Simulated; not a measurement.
The system is CrF2.

```
Cr F
1.0
     3.03648    0.00000    0.00000
    -1.51824    2.62967    0.00000
     0.00000    0.00000    4.89848
Cr F
1 2
Cartesian
  0.0000 0.0000 0.0000
  0.0000 1.7531 1.2344
  1.5182 0.8766 3.6641
```

Measurements of this composition are mostly on another form, of space group No. 14.

Base run:

- Program: an electronic-structure code
- Functional: revPBE
- Potentials or basis: built-in PAW
- Cutoff: 420 eV
- Density cutoff: 1680 eV
- k mesh: 7 × 7 × 5
- Occupations: fermi-dirac, width 0.05 eV
- Spin: collinear spin, ferromagnetic start
- Starting moments: [3.0, 0.0, 0.0] μB

Its results: band gap on the k mesh none (metal or under the smearing width); pressure 4.4 GPa; net moment 4.00 μB per cell; site moments Cr +3.25; F +0.05 μB; largest force 0.925 eV/Å.

Task: The run is repeated on the same cell with these changes: functional from revPBE to r2SCAN; cutoff from 420 eV to 500 eV; density cutoff from 1680 eV to 2000 eV. What comes out?

Result: Band gap on the k mesh 0.25 eV, indirect (least direct gap 0.37 eV); pressure -2.0 GPa; net moment 4.00 μB per cell; site moments Cr +3.29; F +0.06 μB; largest force 1.676 eV/Å.

r2SCAN gives the wider gap, since meta-GGAs in the generalised Kohn-Sham scheme recover part of the derivative discontinuity.

Caveats: a cell with one magnetic atom can't hold antiferromagnetic order, which such compounds often take; the PAW data sets come from PBE, with cores solved anew for the run's functional, which leaves a small shift of forces and pressure; the potentials were made for another functional, which shifts forces and pressure (some runs); semilocal functionals often make such compounds metallic where correlation or magnetic order opens a gap, which also shifts bond lengths (some runs); the magnetic or orbital state may not be the lowest (some runs); forces of over 1 eV/Å show positions far from the minimum, so gaps and moduli don't describe the material at rest (some runs).

Not every run made on this cell is shown here.

Wall time of the runs with 3 atoms in the input: revPBE band structure, 5 s; r2SCAN band structure, 39 s. They ran on 2 threads of Arm Neoverse V2. Launch command: `dft run input.yaml --threads 2 --pin off --max-ram 5632MiB --backend cpu --events-out ev --progress --plain --runs-dir out`. The times give a sense of scale, and aren't a controlled comparison. The hosts were shared with other jobs. The program was a development build.
